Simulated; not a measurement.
Level of theory: DFT PBE, scalar-relativistic, plane waves, PAW. Settings: cutoff 420 eV, Γ-centred meshes spaced at most about 0.3 Å⁻¹, and about 0.25 Å⁻¹ or finer for metals (2π included), Gaussian smearing. No spin polarisation.

Temperature and zero-point effects are left out.

Question: Which of these relaxed structures of Si5Sn is the lowest in energy?
A. Space group P6/mmm (No. 191), hexagonal, a = 5.383 Å, c = 4.164 Å. Si on a site of symmetry mmm is surrounded by 8 Si at 2.60–2.69 Å and 4 Sn at 3.40 Å; around Si on a site of symmetry -6m2 lie 6 Si at 2.60 Å, 3 Si at 3.11 Å and 3 Sn at 3.11 Å; around Sn lie 6 Si at 3.11 Å and 12 Si at 3.40 Å.
B. Space group P4/mmm (No. 123), tetragonal, a = 5.582 Å, c = 4.922 Å. Si on a site of symmetry m2m is surrounded by 3 Si at 2.24–2.36 Å, 2 Sn at 2.97 Å and 2 Si at 3.01 Å; Si on a site of symmetry 4/mmm has 8 Si at 3.01 Å; around Sn lie 8 Si at 2.97 Å.

Answer: A. The other, B, lies 0.31 eV/atom higher. Forms: A CaCu5 type, P6/mmm; B P4/mmm. Counting Si atoms around Sn (those within 1.25 times the shortest such distance or 1.15 times the sum of covalent radii; a plus sign parts nearer from farther groups; the shortest distance is added where it is long for a bond): A has Sn 6+12 from 3.1 Å; B has Sn 8 from 3.0 Å. Both come from invented guesses. The lowest form computed isn't among them: it has space group P-3m1 (No. 164), 18.4 Å³/atom and lies 190 meV/atom below the best shown. Even the lowest of the cells shown lies +0.52 eV/atom against the elements.

Cells relaxed within their symmetry can be saddle points. Some structure types and database cells were kept out of the candidates from the start, so a known form may be missing.
